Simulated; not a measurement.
Suppose MgSe takes space group Pnma (No. 62), with Mg on 4c; Se on 4c. The guess for MgSe was made by a generator: 4-connected net, two elements alternating.

Computed with an electronic-structure code, DFT PBE, scalar-relativistic, plane waves, PAW. Cutoff 420 eV, Γ-centred mesh, Gaussian smearing, no spin polarisation.

Energies over the elements count from the elements' standard structures at the same level, with no fitted energy shifts.

Question: Give the relaxed lattice parameters and positions.

Answer:

Space group Pnma (No. 62). a = 6.891 Å, b = 4.402 Å, c = 7.427 Å, α = 90.00°, β = 90.00°, γ = 90.00°
```
atom  site  symmetry       x       y       z
  Mg    4c       .m.  0.8449  0.7500  0.3987
  Se    4c       .m.  0.7724  0.2500  0.5709
```

Mg is surrounded by 4 Se at 2.57–2.65 Å; Se has 4 Mg at 2.57–2.65 Å. Another local minimum with the same sites may exist.

Question: Where does its energy lie, and is it a metal?

Answer: The formation energy is −1.206 eV/atom and the gap on the 4×6×4 mesh of the 8-atom cell is 2.39 eV. Whether it is stable depends on the other phases of the system, which aren't compared here.

The last run used Gaussian smearing of 0.02 eV. Kohn–Sham gaps at this level usually fall short of measured ones. The reference form of Se is held partly by dispersion forces, which this level lacks. A later test with randomly moved atoms came back to the same energy, though modes that don't fit the test's cell weren't probed.

Wall time of the runs with 8 atoms in the input, where recorded: PBE single point, 19 s; PBE cell relaxation (2 runs), 2.7 to 3.3 min each. They ran on one thread of Arm Neoverse V1. Launch command: `dft run input.yaml --threads 1 --pin off --max-ram 2560MiB --backend cpu --events-out ev --progress --plain --runs-dir out`. The times give a sense of scale, and aren't a controlled comparison. The hosts were shared, so the times are rough. The program was a development build.
